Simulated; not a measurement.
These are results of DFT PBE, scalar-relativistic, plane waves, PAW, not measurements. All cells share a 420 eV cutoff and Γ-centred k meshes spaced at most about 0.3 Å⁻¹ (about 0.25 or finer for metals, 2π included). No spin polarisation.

Each guess is relaxed in cell and atoms at zero pressure, on a coarse mesh first where it starts far from rest and then on a converged one. The steps can't lower the symmetry of the start, but it can rise. Energies are static (0 K, no zero-point motion).

Two unrelaxed guesses for AlIn2As2P:

A.

```
Al In P As
1.0
     4.44052    0.00000    0.00000
     0.00000    4.44052    0.00000
     0.00000    0.00000    5.86231
Al In P As
1 2 1 2
Direct
  0.00000 0.00000 0.00000
  0.00000 0.50000 0.50000
  0.50000 0.00000 0.50000
  0.00000 0.00000 0.50000
  0.50000 0.50000 0.77140
  0.50000 0.50000 0.22860
```

B.

```
Al In P As
1.0
     4.22818    0.00000    0.00000
     0.00000    4.22818    0.00000
     0.00000    0.00000    7.44881
Al In P As
1 2 1 2
Direct
  0.00000 0.00000 0.85136
  0.50000 0.50000 0.21651
  0.00000 0.00000 0.18430
  0.00000 0.00000 0.46430
  0.50000 0.00000 0.35961
  0.00000 0.50000 0.35961
```

**Question.** Where do they end, and which end is lower?

**Answer.** A ends lower, by 212 meV/atom. A: P4/mmm at 19.3 Å³/atom → P4/mmm at 24.8 Å³/atom; B: P4mm at 22.2 Å³/atom → P4mm at 31.6 Å³/atom. Counting As or P atoms around Al and In (for each partner element, those within 1.25 times its shortest distance or 1.15 times the sum of covalent radii, where it is the nearest in units of that sum or under 1.3; the shortest distance is added where it is long for a bond; a slash parts the counts of unlike sites), the end of A has Al 2, In 6 and the end of B has Al 1, In 4/4 from 3.6 Å. The end of A holds As–As pairs (shortest 2.40 Å); in the end of B the shortest As–As distance is 3.22 Å. End of A. Conventional cell: a = 5.293 Å, c = 5.301 Å. Around Al lie 2 P at 2.65 Å; In has 2 P at 2.65 Å and 4 As at 3.02 Å; around P lie 4 In at 2.65 Å and 2 Al at 2.65 Å; As has 1 As at 2.40 Å, 1 As at 2.90 Å and 4 In at 3.02 Å. End of B. Conventional cell: a = 4.555 Å, c = 9.136 Å. Al has 1 P at 2.40 Å and 1 In at 2.98 Å; around In on its first site lie 4 As at 3.02 Å and 4 In at 3.32 Å; P has 1 Al at 2.40 Å, 4 As at 2.48 Å and 1 In at 3.75 Å; around As lie 2 P at 2.48 Å, 2 In at 3.02 Å, 4 As at 3.22 Å and 2 In at 3.59 Å; 1 more site not described.

Ends held by symmetry can be saddle points. Neither end is the lowest form computed: that has space group P6/mmm (No. 191) and lies 141 meV/atom below the better end. Even the lowest of the cells shown lies +0.25 eV/atom against the elements. Some structure types and database cells were kept out of the candidates from the start, so a known form may be missing.
